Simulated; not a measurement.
## One structure type (F-43m), one member withheld

The calculation used an electronic-structure code, DFT, PBE, all-electron LAPW, scalar-relativistic.

All cells have space group F-43m and are held fixed (conventional cell and sites). Prototypes and MP cells are computed structures that needn't be known or stable phases of these compounds. Gaps are the smallest over the k mesh and a high-symmetry path; Bader charges come from PAW runs of the same cells. Semilocal functionals give too small gaps and can close them; gaps under 0.4 eV may also close off the mesh.

No spin–orbit coupling, which matters for the heavy atoms here.

KBr: a = 7.43 Å, b = 7.43 Å, c = 7.43 Å; K 4a (0.000 0.000 0.000), Br 4d (0.250 0.250 0.750); 11×11×11 mesh, smearing 0.08 eV, zincblende type, relaxed by us
CsBr: a = 8.19 Å, b = 8.19 Å, c = 8.19 Å; Cs 4a (0.000 0.000 0.000), Br 4d (0.250 0.250 0.750); 11×11×11 mesh, smearing 0.08 eV, zincblende type, relaxed by us
AgBr: a = 6.31 Å, b = 6.31 Å, c = 6.31 Å; Ag 4a (0.000 0.000 0.000), Br 4d (0.250 0.250 0.750); 10×10×10 mesh, smearing 0.05 eV, zincblende type, relaxed by us

```json
{"compound": "KBr", "P (GPa)": "0.0", "gap (eV)": "4.24", "Bader charges (e)": "K +0.84, Br -0.84"}
{"compound": "CsBr", "P (GPa)": "0.0", "gap (eV)": "3.96", "Bader charges (e)": "Cs +0.84, Br -0.84"}
```

Task: Predict the row of AgBr (its pressure aside) (no spin polarisation).

Result: Gap (eV): 1.13, Bader charges (e): Ag +0.44, Br -0.44.

Time and hardware: 6 timed runs behind this (inputs of 2 atoms) took 22 to 49 s of wall time each (median 30 s), on one thread (processor not recorded). The program was a development build.
